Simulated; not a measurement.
AlGa3N4 as one 8-atom ordering (P3m1) on the wurtzite lattice at its r2SCAN geometry, run in a plane-wave code at 2 levels of theory. No spin polarisation. The prototype was imposed, so other structures may be more stable.

The r2SCAN input:
```yaml
crystal:
  lattice:
    - [3.1633224834, 0.0, 0.0]
    - [-1.5816612417, 2.7395176309, 0.0]
    - [0.0, 0.0, 10.2777848764]
  atoms:
    - { symbol: Al, position: [0.3333333333, 0.6666666667, -0.0010957296] }
    - { symbol: Ga, position: [0.3333333333, 0.6666666667, 0.4993580747] }
    - { symbol: Ga, position: [0.6666666667, 0.3333333333, 0.2466757777] }
    - { symbol: Ga, position: [0.6666666667, 0.3333333333, 0.7524799351] }
    - { symbol: "N", position: [0.3333333333, 0.6666666667, 0.1829678681] }
    - { symbol: "N", position: [0.3333333333, 0.6666666667, 0.689554785] }
    - { symbol: "N", position: [0.6666666667, 0.3333333333, 0.4367978699] }
    - { symbol: "N", position: [0.6666666667, 0.3333333333, 0.9432614191] }
kpoints:
  mp_grid: { grid: [12, 12, 4] }
  band_path:
    path:
      - [0.0, 0.0, 0.0]
      - [0.5, 0.0, 0.0]
      - [0.3333333333, 0.3333333333, 0.0]
      - [0.0, 0.0, 0.5]
      - [0.5, 0.0, 0.5]
      - [0.3333333333, 0.3333333333, 0.5]
    npoints: 1
hamiltonian:
  xc: r2scan
scf:
  occupations: { method: fixed }
  n_extra_bands: 6
output:
  forces: true
  stress: true
  eigenvalues: true
```

Main results, then, where recorded, the levels near the gap in eV from the Fermi energy (columns number the bands from 0), one row a point of the path (Γ, M, K, A, L, H):
```
Crystal: 8 atoms, lattice volume = 89.067 Å³
Symmetry: 6 space group operations
Space group: P3m1 (ITA 156)
```
```
Basis set: ecut = 500 eV, 2233 PW (Γ)
k-points: 69 of 576 (time reversal used)
SCF converged after 8 iterations
Free energy (F): -13457.603600 eV
Fermi energy:    8.965756 eV
--- Forces (eV/Å), atoms counted from 1 ---
  atom   1  Al      0.00000      0.00000      0.00009
  atom   2  Ga      0.00000      0.00000      0.00072
  atom   3  Ga      0.00000      0.00000    -0.00054
  atom   4  Ga      0.00000      0.00000      0.00181
  atom   5  N       0.00000      0.00000    -0.00155
  atom   6  N       0.00000      0.00000      0.00002
  atom   7  N       0.00000      0.00000    -0.00108
  atom   8  N       0.00000      0.00000      0.00047
--- Stress (GPa, compression-positive) ---
       -0.006696       0.000000       0.000000
        0.000000      -0.006696       0.000000
        0.000000       0.000000       0.003319
  P = ⅓ Tr σ = -0.0034 GPa (-0.034 kbar)
```
```tsv
band_26	band_27	band_28	band_29	band_30	band_31	band_32	band_33
-0.429	-0.429	-0.116	0.000	0.000	2.801	4.984	5.127
-2.025	-2.010	-1.895	-1.755	-1.014	4.950	5.160	5.765
-3.046	-2.937	-2.797	-1.496	-1.376	5.513	7.093	7.300
-0.786	-0.308	-0.308	-0.049	-0.049	3.732	4.118	5.213
-2.461	-1.791	-1.600	-1.366	-1.255	4.709	5.157	5.792
-3.255	-2.253	-2.175	-2.110	-2.064	6.184	6.451	7.689
```

r2SCAN gives a direct gap of 2.80 eV at Γ.

Problem. In the first input these blocks are replaced (the band path and keys that only write files left aside):
```yaml
kpoints:
  mp_grid: { grid: [6, 6, 2] }
hamiltonian:
  xc: hse06
```
What comes out?

Solution.
```
Basis set: ecut = 420 eV, 1727 PW (Γ)
k-points: 14 of 72 (time reversal used)
Exchange kernel: α = 0.2500, screened, ω = 0.2079 Å⁻¹, Wigner–Seitz truncation, v(0) = 1043.9483 eV·Å³, q-mesh 6×6×2
hybrid outer 1: dexx = +3.119e-2 eV, tail = 1.03e-4 eV
hybrid outer 2: dexx = +2.172e-6 eV, tail = 4.36e-8 eV, Δε = 2.90e-3 eV, ΔF = 5.07e-3 eV/Å
hybrid SCF converged: 2 outer / 13 inner (+3 warm-up)
Free energy (F): -13429.895262 eV
Fermi energy:    8.384211 eV
--- Forces (eV/Å), atoms counted from 1 ---
  atom   1  Al      0.00000      0.00000      0.03814
  atom   2  Ga      0.00000      0.00000    -0.01548
  atom   3  Ga      0.00000      0.00000    -0.05873
  atom   4  Ga      0.00000      0.00000    -0.00746
  atom   5  N       0.00000      0.00000      0.02758
  atom   6  N       0.00000      0.00000      0.02238
  atom   7  N       0.00000      0.00000      0.01377
  atom   8  N       0.00000      0.00000    -0.02046
--- Stress (GPa, compression-positive) ---
       -0.036038       0.000000       0.000000
        0.000000      -0.036038       0.000000
        0.000000       0.000000      -0.465857
  P = ⅓ Tr σ = -0.1793 GPa (-1.793 kbar)
```
```tsv
band_26	band_27	band_28	band_29	band_30	band_31	band_32	band_33
-0.449	-0.449	-0.113	0.000	0.000	3.637	5.883	6.032
-2.112	-2.107	-1.985	-1.830	-1.061	5.698	5.932	6.507
-3.193	-3.109	-2.955	-1.567	-1.415	6.217	7.970	8.124
-0.830	-0.318	-0.318	-0.054	-0.054	4.586	4.956	6.106
-2.578	-1.879	-1.667	-1.428	-1.316	5.463	5.932	6.558
-3.446	-2.347	-2.286	-2.224	-2.139	6.912	7.201	8.574
```
With HSE06 the gap is 3.64 eV and direct, at Γ. The mean stress, -0.2 GPa, is small, and the program warns that its thresholds are loose for a hybrid's stress.

The hybrids run on coarser meshes, which limits their stresses and small splittings of levels.

Totals of different functionals can't be compared.

The meshes of the hybrids are coarse, so their gaps aren't converged to the digits shown.
